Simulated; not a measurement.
The elements of this relaxed trial crystal are hidden behind letters.

```
lattice vectors (Å)
  -1.8589    1.8589    3.2506
   1.8589   -1.8589    3.2506
   1.8589    1.8589   -3.2506
fractional positions
X 0.6772 0.6772 0.0000
Z 0.0722 0.0722 0.0000
```

All numbers below come from DFT PBE, scalar-relativistic, plane waves, PAW. The final run on the 2-atom cell used 420 eV, a Γ-centred 14×14×14 mesh, 0.02 eV smearing and no spin polarisation.

| Item | Value |
| --- | --- |
| Space group | I4mm (No. 107) |
| Conventional cell | a = 3.718 Å, c = 6.501 Å |
| Volume per atom | 22.46 Å³ |
| Density | 5.34 g/cm³ |
| Formation energy | −0.528 eV/atom |
| Gap on the 14×14×14 mesh of the 2-atom cell | 0.49 eV |

Energies are uncorrected and count from the elements' standard states at the same level.

Problem. X is a d-block element of period 5 and Z is a p-block element of period 3. Which elements are they?

Solution. X = Cd, Z = S, so the formula is CdS. Density times volume gives a mean mass of 5.34 × 22.46/1.6605 = 72.2 u per atom, and this set has 72.2 u. Among the elements that the hints allow, noble gases aside, only these give it. Cd has 5 S at 2.57–2.72 Å; S has 5 Cd at 2.57–2.72 Å.

Kohn–Sham gaps at this level usually fall short of measured ones. This cell was reached by moving the atoms of another relaxed cell at random and relaxing again, last within the group found; it had no such test of its own.

Timing: 4 of the runs behind this (inputs of 2 to 12 atoms; 1 unconverged or failed) lasted 20 s to 3.5 min of wall time each, on one thread of Intel Xeon Gold 6455B (Sapphire Rapids). Of these: PBE single point (12 atoms), 20 s; PBE cell relaxation (2 runs, 2 to 12 atoms), 23 to 38 s each. This isn't a like-for-like benchmark. The hosts were shared, so the times are rough. The program was a development build.
